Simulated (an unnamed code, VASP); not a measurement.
## C: VASP beside the unnamed code

Contents of INCAR:

```
SYSTEM = C
ALGO = Normal
EDIFF = 1E-6
EDIFFG = -0.01
ENCUT = 600
GGA = PE
IBRION = 2
ISIF = 3
ISMEAR = 0
LASPH = .TRUE.
LCHARG = .FALSE.
LREAL = .FALSE.
LWAVE = .FALSE.
NELM = 80
NSW = 100
PREC = Accurate
SIGMA = 0.02
```

KPOINTS

```
k-points
0
G
  6 6 20
  0 0 0
```

File POSCAR:

```
C
1.0
    7.6220420799      0.0000000000      0.0000000000
   -3.8110210399      6.6008820699      0.0000000000
    0.0000000000      0.0000000000      1.2821875425
C
3
Direct
    0.0000000000      0.0000000000      0.0000000000
    0.3333333333      0.6666666667      0.5000000000
    0.6666666667      0.3333333333      0.5000000000
```

Input for the unnamed code:

```yaml
crystal:
  lattice:
    - [7.6220420799, 0.0, 0.0]
    - [-3.8110210399, 6.6008820699, 0.0]
    - [0.0, 0.0, 1.2821875425]
  atoms:
    - { symbol: C, position: [0.0, 0.0, 0.0] }
    - { symbol: C, position: [0.3333333333, 0.6666666667, 0.5] }
    - { symbol: C, position: [0.6666666667, 0.3333333333, 0.5] }
basis:
  ecutwfc: 420
kpoints:
  mp_grid: { grid: [6, 6, 20] }
hamiltonian:
  xc: pbe
scf:
  occupations: { method: gaussian, width: 0.02 }
output:
  forces: true
  stress: true
  eigenvalues: true
relax:
  adjacent_minimum: "off"
  f_tol: 0.01
  max_steps: 80
  cell: { stress_tol: 0.05 }
```

Alike in both runs: task relaxation of cell and atoms; functional PBE; k mesh 6 × 6 × 20; occupations gaussian, width 0.02 eV; no spin polarisation.

|  | VASP | unnamed code |
| --- | --- | --- |
| version | VASP 6.6.1 | unnamed code |
| potentials or method | VASP PAW PBE potentials, release 64 (C) | scalar-relativistic, plane waves, PAW |
| plane-wave cutoff (eV) | 600 | 420 |
| valence electrons in the cell | 12 | 12 |

```csv
,VASP,unnamed code,unnamed code less VASP
"gap on the k mesh at the Fermi level, each at its own relaxed structure (eV)",none,none,-
relaxed volume (Å³/atom),14.29,14.58,+0.292
relaxed cell length with the largest relative difference (Å),6.212,6.273,+0.0609
energy change over the relaxation (meV/atom),-32,-25,+6.8
```

A gap of «none» marks a metal or a gap that the smearing closes.

Caveats: the volume moved by over 15 %.
